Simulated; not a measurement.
What a trial cell of MoI₃ relaxes into

Level of theory: DFT PBE, scalar-relativistic, plane waves, PAW. Cutoff 420 eV, Γ-centred k mesh, Gaussian smearing, collinear spin, first started from parallel moments.

The start puts MoI₃ on the Li3N structure type (P6/mmm, No. 191), with Mo in place of N, I in place of Li, at a guessed volume.

```yaml
crystal:
  lattice:
    - [5.97909, 0.00000, 0.00000]
    - [-2.98954, 5.17804, 0.00000]
    - [0.00000, 0.00000, 6.31031]
  atoms:
    - { symbol: Mo, position: [0.00000, 0.00000, 0.00000] }
    - { symbol: I, position: [0.00000, 0.00000, 0.50000] }
    - { symbol: I, position: [0.33333, 0.66667, 0.00000] }
    - { symbol: I, position: [0.66667, 0.33333, 0.00000] }
```

Steps on the 3×3×4 mesh (4 atoms). 5 of 5 steps are shown, and the free energy counts from the last. Trial steps that were taken back and renewals of the plane-wave basis can be among the rows.

| step | ΔF (meV/atom) | V (Å³/atom) | P (GPa) |
| --- | --- | --- | --- |
| 1 | 218.9 | 48.84 | -4.52 |
| 2 | 64.7 | 42.80 | -3.25 |
| 3 | -0.2 | 37.84 | -0.37 |
| 4 | -0.9 | 37.40 | 0.03 |
| 5 | 0.0 | 37.40 | 0.02 |

A final relaxation ran on a 12×12×8 mesh. The relaxed crystal, P6/mmm (No. 191):

```
Mo I
1.0
     5.49267    0.00000    0.00000
    -2.74633    4.75679    0.00000
     0.00000    0.00000    5.64259
Mo I
1 3
Direct
  0.00000 0.00000 0.00000
  0.00000 0.00000 0.50000
  0.33333 0.66667 0.00000
  0.66667 0.33333 0.00000
```

For MoI₃, the volume per atom is 36.86 Å³. The density is 5.37 g/cm³ and the energy over the elements is 0.39 eV/atom. The gap on the 12×12×8 mesh is 0 eV (a metal). The net moment per atom is 0.76 μB. The largest site moment is 2.51 μB.

Formation energies are uncorrected and refer to the elements' standard structures at the same level.

The final run used a 12×12×8 mesh on its 4-atom cell and 0.10 eV smearing. The k mesh leaves about 4 meV/atom of noise in metals. Spin–orbit coupling is left out.

A structure relaxed within its symmetry needn't be a true minimum.

Cost: 4 runs of about 5.9 core-minutes in all, on Arm Neoverse V1 (shared hosts).